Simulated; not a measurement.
Computed with an electronic-structure code (plane waves, PAW, 500 eV cutoff): r²SCAN, scalar-relativistic, no spin polarisation, Γ-centred 10×10×10 mesh, 0.05 eV Gaussian smearing. The datasets are the program's generated set soft_2.

A compound ZrX has these computed properties.

```json
{
  "Space group": "Pm-3m (No. 221)",
  "Conventional cell": "a = 3.271 Å, b = 3.271 Å, c = 3.271 Å, α = 90.00°, β = 90.00°, γ = 90.00°",
  "Volume": "17.50 Å³/atom",
  "Band gap": "zero (metallic)",
  "Density of states at the Fermi level": "0.18 states/(eV·atom)",
  "Bader charges": "Zr 1.67; X -1.67 e",
  "Formation energy from the elements (0 K, uncorrected)": "-0.64 eV/atom",
  "Bulk modulus (Birch–Murnaghan)": "223 GPa",
  "Pressure derivative B0′": "4.3"
}
```

Sites: Zr on 1a, X on 1b.

Task: Which element is X?
A. W
B. Re
C. Ir
D. Os

Result: D. X is Os, so the compound is ZrOs.

The start was a prototype's sites filled with these elements; the Crystallography Open Database holds the compound in this structure.

For elements this heavy, spin–orbit coupling would shift levels and gaps; it isn't included here.

Run times: 6 of the runs behind this (r2SCAN single point; inputs of 2 atoms) took 2.8 to 14 s of wall time each (median 3.5 s), on 2 threads of Arm Neoverse V1. The hosts were shared, so the times are rough. The program was a development build.
